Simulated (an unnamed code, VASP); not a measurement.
# SnS in VASP and in the unnamed code

INCAR

```
SYSTEM = SnS
PREC     = Accurate       ! precision mode
ENCUT    = 520            ! plane-wave cutoff, eV
EDIFF    = 1E-6           ! SCF threshold, eV
ISMEAR   = -1             ! smearing method
SIGMA    = 0.02           ! smearing width, eV
LREAL    = .FALSE.        ! projectors in reciprocal space
LASPH    = .TRUE.         ! aspherical terms in the spheres
NELM     = 100            ! most SCF steps
ALGO     = Fast           ! electronic algorithm
ISIF     = 2              ! what is computed and relaxed
LWAVE    = .FALSE.        ! write WAVECAR
LCHARG   = .FALSE.        ! write CHGCAR
GGA      = PE             ! functional
NBANDS   = 17             ! bands
```

Contents of KPOINTS:

```
regular mesh
0
G
  8 8 8
  0 0 0
```

File POSCAR:

```
SnS
1.0
    0.0000000000      3.3583901554      3.3583901554
    3.3583901554      0.0000000000      3.3583901554
    3.3583901554      3.3583901554      0.0000000000
Sn S
1 1
Direct
    0.0000000000      0.0000000000      0.0000000000
    0.2500000000      0.2500000000      0.2500000000
```

Input for the unnamed code:

```yaml
crystal:
  lattice:
    - [0.0, 3.3583901554, 3.3583901554]
    - [3.3583901554, 0.0, 3.3583901554]
    - [3.3583901554, 3.3583901554, 0.0]
  atoms:
    - { symbol: Sn, position: [0.0, 0.0, 0.0] }
    - { symbol: S, position: [0.25, 0.25, 0.25] }
kpoints:
  mp_grid: { grid: [8, 8, 8] }
  band_path:
    path:
      - [0.0, 0.0, 0.0]
      - [-0.5, -0.5, 0.0]
      - [-0.375, -0.375, 0.25]
      - [-0.375, 0.0, 0.375]
      - [0.0, 0.0, 0.5]
      - [-0.5, -0.25, 0.25]
    npoints: 1
hamiltonian:
  xc: pbe
scf:
  occupations: { method: fermi_dirac, width: 0.02 }
  n_extra_bands: 4
output:
  forces: true
  stress: true
  eigenvalues: true
```

Change from the starting cell: hydrostatic strain +3.6%.

Alike in both runs: task single point; functional PBE; k mesh 8 × 8 × 8; occupations fermi-dirac, width 0.02 eV; no spin polarisation.

```csv
,VASP,unnamed code
version,VASP 6.6.1,unnamed code
potentials or method,"VASP PAW PBE potentials, release 64 (Sn_d, S)","plane waves, PAW"
plane-wave cutoff (eV),520,420
valence electrons in the cell,20,20
```

|  | VASP | unnamed code | unnamed code less VASP |
| --- | --- | --- | --- |
| pressure (GPa) | -2.6 | -2.6 | +0.03 |

With one functional, cell and mesh, what is left measures potentials, basis and numerics.

Caveats: spin-orbit coupling is left out, which moves the levels of the heavy elements. A k mesh can miss the band edges.

Time and hardware:

- unnamed code: 2.1 s of wall time on 4 threads (processor not recorded), started by `dft run input.yaml --threads 4 --pin off --max-ram 3686MiB --backend cpu --events-out ev --progress --plain --runs-dir out`.

Each run was timed once on a host shared with other jobs, which can slow it. A run may also have computed things that aren't shown. The unnamed code was a development build. These times show the scale of the cost.
